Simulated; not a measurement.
The guess for AlB₃P₄ was proposed by analogy with related compounds (P-4m2, No. 115). Its size is a guess.

```
Al B P
1.0
     3.42000    0.00000    0.00000
     0.00000    3.42000    0.00000
     0.00000    0.00000    9.69000
Al B P
1 3 4
Direct
  0.00000 0.00000 0.00000
  0.50000 0.50000 0.73000
  0.00000 0.00000 0.50000
  0.50000 0.50000 0.27000
  0.00000 0.50000 0.61500
  0.50000 0.00000 0.38500
  0.00000 0.50000 0.14500
  0.50000 0.00000 0.85500
```

Theory: DFT PBE, scalar-relativistic, plane waves, PAW. Cutoff 420 eV, Gaussian smearing, Γ-centred meshes. Cell and atoms relax first on a coarse mesh, the cell is then made exact in the group found at 0.06 to 0.08 Å, and last on a converged mesh; the steps can't lower the symmetry of their start. No spin polarisation.

A guess keeps its type if space group and coordination stay and the shape of the cell changes little (axis ratios within about 15 %, angles within 6°); the volume may change.

Q: Does this structure survive the relaxation?

A: It keeps its type. The symmetry stays P-4m2 (No. 115). The volume per atom shrinks by 2.9 %, from 14.2 to 13.8 Å³. The shortest distance goes from 2.04 Å (B–P) to 2.00 Å (B–P). The ratio c/a of the conventional cell changes by a factor of 1.04. Counting neighbours within 15 % of an atom's shortest distance, the start has Al 4, B 4, P 4 and the end Al 4, B 4, P 4.

The last run used a 10×10×4 mesh (in the run's order of axes) for its 8-atom cell and Gaussian smearing of 0.02 eV. A later test with randomly moved atoms came back to the same energy, though modes that don't fit the test's cell weren't probed.

Cost: of two of the runs behind this (PBE cell relaxation; inputs of 8 atoms), the shorter took 13 s of wall time and the longer 69 s, on one thread of Arm Neoverse V2. Launch command: `dft run input.yaml --threads 1 --pin off --max-ram 2560MiB --backend cpu --events-out ev --progress --plain --runs-dir out`. The hosts were shared, and the program was a development build.
